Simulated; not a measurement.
Born–Oppenheimer molecular dynamics of a 22-atom Ge7As6Se9 cell at 27.00 Å³/atom, computed with an electronic-structure code: Langevin thermostat at 760 K, 38 steps of 3.0 fs, friction 0.03 1/fs. The run is short and the cell small, so it isn't an equilibrium average.

```yaml
crystal:
  lattice:
    - [8.34484, -0.344113, -0.165992]
    - [-0.344113, 8.534715, 0.165706]
    - [-0.165992, 0.165706, 8.36041]
  atoms:
    - { symbol: As, position: [0.9311111139, 0.2643985638, 0.8250520022] }
    - { symbol: As, position: [0.6272219017, 0.4451384132, 0.2603633888] }
    - { symbol: As, position: [0.8471322216, 0.9002394433, 0.0796815442] }
    - { symbol: As, position: [0.8446753277, 0.5494954561, 0.8895305252] }
    - { symbol: As, position: [0.4134050425, 0.7716029833, 0.620278889] }
    - { symbol: As, position: [0.3996973549, 0.5905046071, 0.1497591093] }
    - { symbol: Se, position: [0.9391578073, 0.2555135534, 0.5308096646] }
    - { symbol: Se, position: [0.4967296762, 0.8049800909, 0.8981526299] }
    - { symbol: Se, position: [0.8116328703, 0.7934909803, 0.31619225] }
    - { symbol: Se, position: [0.8807312217, 0.5950300765, 0.6076551452] }
    - { symbol: Se, position: [0.005547171, 0.3080967589, 0.1644960584] }
    - { symbol: Se, position: [0.6168965955, 0.1846288924, 0.7890325746] }
    - { symbol: Se, position: [0.2388183346, 0.4823270583, 0.7974889244] }
    - { symbol: Se, position: [0.1447123633, 0.9722378908, 0.0079154419] }
    - { symbol: Se, position: [0.4564191019, 0.2149899439, 0.3872562544] }
    - { symbol: Ge, position: [0.1886772999, 0.3514097016, 0.4143707193] }
    - { symbol: Ge, position: [0.3133558068, 0.926635301, 0.295051093] }
    - { symbol: Ge, position: [0.3553529755, 0.0610648988, 0.6463858511] }
    - { symbol: Ge, position: [0.9996432978, 0.864435542, 0.6510754169] }
    - { symbol: Ge, position: [0.2470079828, 0.6377803032, 0.3793184629] }
    - { symbol: Ge, position: [0.2883447608, 0.2869854131, 0.0958130704] }
    - { symbol: Ge, position: [0.5304133084, 0.4270364491, 0.8613069898] }
  symmetry: { detect: false }
basis:
  ecutwfc: 420
  xc_grid: 1
kpoints:
  mp_grid: { grid: [1, 1, 1], shift: [0.25, 0.25, 0.25] }
hamiltonian:
  xc: pbe
  dispersion: d3bj
scf:
  occupations: { method: fermi_dirac, width: 0.0655 }
  lower_state_search: "off"
  convergence: { dr2_threshold: 1.0e-05 }
output:
  forces: true
  stress: true
md:
  timestep: 3.0
  n_steps: 38
  ensemble: nvt_langevin
  friction: 0.03
  temperature: 760.0
  initial_velocities: maxwell_boltzmann
  seed: 81369
```

```bash
dft run input.yaml --threads 2 --pin off --max-ram 5120MiB --backend cpu --events-out ev --progress --plain --runs-dir out
```

The calculation used DFT PBE+D3(BJ), scalar-relativistic, plane waves, PAW.

5 frames, positions in Å (not wrapped into the cell) and forces in eV/Å:

```xyz
22
Lattice="8.345 -0.344 -0.166 -0.344 8.535 0.166 -0.166 0.166 8.360" Properties=species:S:1:pos:R:3:forces:R:3 pbc="T T T" time_fs=0.0 temperature_K=725 free_energy_over_first_frame_eV=0.000
As    7.542    2.073    6.787    0.400    0.150   -0.120
As    5.038    3.626    2.146   -0.560    0.190   -0.620
As    6.746    7.405    0.675    0.320    1.110   -2.300
As    6.712    4.547    7.388   -0.220   -0.530   -0.200
As    3.081    6.546    5.245   -0.160    0.470    0.320
As    3.107    4.927    1.284    1.060   -0.100   -0.510
Se    7.661    1.946    4.324   -0.540   -0.670    0.450
Se    3.719    6.848    7.560   -0.200   -0.080    0.140
Se    6.447    6.545    2.640   -0.040   -0.420    1.700
Se    7.044    4.876    5.033   -0.120    0.630    0.280
Se   -0.087    2.655    1.425    0.170    0.590    0.700
Se    4.953    1.494    6.525   -0.030   -0.490    0.000
Se    1.695    4.166    6.708    0.100   -1.050   -0.160
Se    0.872    8.249    0.203    0.400   -0.560    0.620
Se    3.670    1.742    3.197   -0.150    0.070   -0.580
Ge    1.385    3.003    3.491   -0.500    0.020    0.720
Ge    2.247    7.850    2.568   -0.090   -0.090   -1.090
Ge    2.837    0.506    5.355    0.000   -0.640    0.730
Ge    7.936    7.142    5.421    0.350    0.120   -0.190
Ge    1.779    5.421    3.236   -0.620    0.750    0.760
Ge    2.292    2.366    0.801    0.300   -0.090   -1.320
Ge    4.136    3.605    7.184    0.120    0.620    0.660
22
Lattice="8.345 -0.344 -0.166 -0.344 8.535 0.166 -0.166 0.166 8.360" Properties=species:S:1:pos:R:3:forces:R:3 pbc="T T T" time_fs=30.0 temperature_K=702 free_energy_over_first_frame_eV=0.083
As    7.493    2.018    6.805    0.610    0.130   -0.660
As    5.075    3.621    2.161    0.060    0.100   -0.390
As    6.766    7.412    0.477    0.220    0.260   -0.540
As    6.714    4.455    7.326   -0.250   -0.470    1.940
As    3.102    6.562    5.315   -0.640    0.330   -0.680
As    3.146    4.795    1.342    0.580    0.310   -0.810
Se    7.679    1.853    4.228   -0.670   -0.420    0.850
Se    3.820    6.833    7.468    0.180    0.070    1.070
Se    6.500    6.567    2.564   -0.070    0.060    0.480
Se    7.032    4.944    5.180    0.240    0.750   -2.120
Se   -0.088    2.597    1.349    0.040    0.540    0.900
Se    4.915    1.611    6.564   -0.100   -1.240   -0.320
Se    1.666    4.172    6.747    0.270   -1.000   -0.270
Se    0.932    8.181    0.281    0.410   -0.550    0.380
Se    3.752    1.758    3.113   -0.480   -0.340    0.030
Ge    1.332    3.064    3.460   -0.410   -0.390    0.890
Ge    2.286    7.725    2.424    0.180    0.230   -0.950
Ge    2.891    0.491    5.336    0.110   -0.260    0.390
Ge    8.016    7.200    5.465    0.360    0.150   -0.190
Ge    1.839    5.433    3.283   -0.450    0.740    0.840
Ge    2.319    2.246    0.930    0.400    0.010   -1.660
Ge    4.144    3.681    7.224   -0.580    0.990    0.830
22
Lattice="8.345 -0.344 -0.166 -0.344 8.535 0.166 -0.166 0.166 8.360" Properties=species:S:1:pos:R:3:forces:R:3 pbc="T T T" time_fs=57.0 temperature_K=929 free_energy_over_first_frame_eV=-0.464
As    7.647    1.974    6.756    0.050    0.270   -0.450
As    5.130    3.635    2.190   -0.030    0.210   -0.420
As    6.833    7.365    0.338    0.030   -0.390    0.500
As    6.721    4.371    7.347   -0.010   -0.210    1.060
As    3.065    6.572    5.352   -0.180    0.430   -0.190
As    3.141    4.689    1.279    0.400    0.960    0.570
Se    7.610    1.735    4.304    0.220    0.250    0.180
Se    3.917    6.808    7.543    0.200   -0.050    0.610
Se    6.497    6.519    2.565   -0.040    0.450   -0.630
Se    7.006    5.085    5.193    0.150    0.270   -1.210
Se   -0.027    2.523    1.372    0.320    0.580    1.060
Se    4.987    1.531    6.575   -0.680   -0.030    0.220
Se    1.821    4.178    6.785   -0.710   -0.780   -0.750
Se    1.051    8.011    0.339   -0.440   -0.100   -0.700
Se    3.797    1.707    3.065   -0.650   -0.360    0.190
Ge    1.333    3.162    3.502   -1.060   -2.000    0.520
Ge    2.351    7.637    2.218    0.920   -0.240    0.330
Ge    2.960    0.492    5.357    0.450    0.120    0.190
Ge    8.096    7.288    5.417    0.350   -0.080   -0.170
Ge    1.800    5.469    3.481    0.020    1.740   -0.070
Ge    2.420    2.299    0.923   -0.050   -0.550   -1.320
Ge    4.138    3.812    7.302    0.730   -0.500    0.480
22
Lattice="8.345 -0.344 -0.166 -0.344 8.535 0.166 -0.166 0.166 8.360" Properties=species:S:1:pos:R:3:forces:R:3 pbc="T T T" time_fs=84.0 temperature_K=776 free_energy_over_first_frame_eV=-0.330
As    7.799    1.927    6.867   -0.190    0.770   -0.730
As    5.182    3.633    2.245   -0.570    0.400   -0.680
As    6.868    7.327    0.333    0.140   -0.520    0.310
As    6.752    4.402    7.511    0.140    0.000   -0.790
As    3.089    6.585    5.333    0.320    0.670    0.570
As    3.094    4.716    1.259    1.080    0.700    1.070
Se    7.639    1.617    4.389    0.290    0.330    0.380
Se    3.958    6.827    7.598    0.160   -0.420    0.220
Se    6.574    6.505    2.576   -0.300    0.370   -0.810
Se    7.029    5.332    5.090   -0.240   -0.870    0.830
Se   -0.038    2.577    1.483    0.530    0.410    0.610
Se    4.994    1.412    6.603   -0.380    0.520    0.490
Se    1.842    4.165    6.799   -1.000   -0.710   -0.830
Se    1.176    7.890    0.450   -1.010    0.350   -1.410
Se    3.838    1.623    3.045   -0.530   -0.010   -0.240
Ge    1.389    3.136    3.565   -0.910   -1.830    0.400
Ge    2.379    7.637    2.315    1.300   -0.280    0.880
Ge    3.074    0.570    5.306    0.220    0.010    0.270
Ge    8.178    7.368    5.503    0.560    0.240    0.200
Ge    1.800    5.512    3.573   -0.290    1.130   -0.280
Ge    2.455    2.339    0.839   -0.380   -0.660   -0.860
Ge    4.164    3.851    7.371    1.090   -0.590    0.390
22
Lattice="8.345 -0.344 -0.166 -0.344 8.535 0.166 -0.166 0.166 8.360" Properties=species:S:1:pos:R:3:forces:R:3 pbc="T T T" time_fs=114.0 temperature_K=779 free_energy_over_first_frame_eV=-0.629
As    7.952    1.893    6.962   -0.200    1.290   -0.830
As    5.029    3.660    2.292   -0.030    0.140   -0.580
As    6.898    7.271    0.390    0.180   -0.370    0.070
As    6.736    4.433    7.510    0.370   -0.130   -0.790
As    2.966    6.660    5.377    0.180    0.180    1.130
As    3.110    4.753    1.232    0.450    0.360    0.710
Se    7.684    1.648    4.435   -0.040    0.030    0.860
Se    3.973    6.800    7.649   -0.030   -0.580   -0.050
Se    6.571    6.500    2.594   -0.300    0.320   -0.650
Se    7.013    5.452    5.140   -0.100   -0.760    0.930
Se   -0.079    2.662    1.658    0.610    0.100   -0.350
Se    4.886    1.334    6.555    0.930    0.880    1.010
Se    1.813    4.137    6.702   -0.380   -0.730   -0.200
Se    1.202    7.802    0.399   -0.210    0.270    0.040
Se    3.745    1.510    3.005   -0.170    0.320   -0.680
Ge    1.365    3.089    3.611   -0.480   -1.080    0.660
Ge    2.302    7.627    2.541    0.460    0.420   -1.060
Ge    3.156    0.603    5.237   -0.820   -0.020    0.270
Ge    8.296    7.464    5.672    0.400   -0.030    0.120
Ge    1.775    5.539    3.565   -0.380   -0.170    0.000
Ge    2.446    2.238    0.758   -0.640   -0.070   -0.610
Ge    4.234    3.711    7.468    0.200   -0.370    0.010
```

Over the second half the temperature averages 865 K and the pressure (kinetic part included, positive in compression) -1.1 GPa. Mean square displacements at the end: As 0.07 Å², Ge 0.09 Å², Se 0.10 Å² (from the start of this run, the atoms' common shift taken off).

One k point is coarse for so small a cell, so forces and above all the pressure are rough.

Time: 4.9 min on 2 threads of Arm Neoverse V1 (shared host), peak memory 1 GiB.